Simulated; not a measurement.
**Two states of CuAuF$_{5}$**

```
CELL_PARAMETERS angstrom
5.63560 0.03073 0.22436
0.06037 5.16231 -0.11473
-0.44017 -1.24283 3.53907
ATOMIC_POSITIONS crystal
Au 0.00215 0.96799 0.01888
F 0.16327 0.23084 0.82893
F 0.92659 0.77832 0.30367
F 0.51362 0.47757 0.48222
F 0.65933 0.11713 0.90119
F 0.29678 0.87932 0.05177
Cu 0.45633 0.55045 0.03499
```

The numbers come from plane-wave PAW DFT: r2SCAN, 500 eV, 3×4×5 (shifted by 0.5, 0, 0 steps) k points, gaussian occupations (width 0.0235 eV). Nothing was relaxed.

State A: no moments (collinear spin). State B: Cu7 up (collinear spin).

Question: Compare the two self-consistent states.

Answer: State B is lower by 67.6 meV an atom at zero smearing.

```csv
state,free energy (meV/atom),largest moment in a small sphere (μB),net moment (μB/cell),gap on mesh (eV),pressure (GPa),largest force (eV/Å)
A,67.3,0.00,0.00,metal,7.7,11.74
B,0.0,0.74,1.00,0.69,7.7,11.91
```

Origin: a strained cell with displaced atoms, so it need not be a known compound. Caveats: an odd or shifted mesh can miss the band edges, so this level's true gap may be smaller; no spin-orbit coupling, which can shift this gap by tenths of an eV; atoms or cell far from equilibrium; the input typed no starting moments; an odd electron count with no moments left, so an order that this cell can't hold may lie lower; the k mesh is coarse if the cell is a metal.

Timing: of two timed runs behind this (inputs of 7 atoms), the shorter took 2 min of wall time and the longer 3.8 min, on one thread (processor not recorded). The program was a development build.
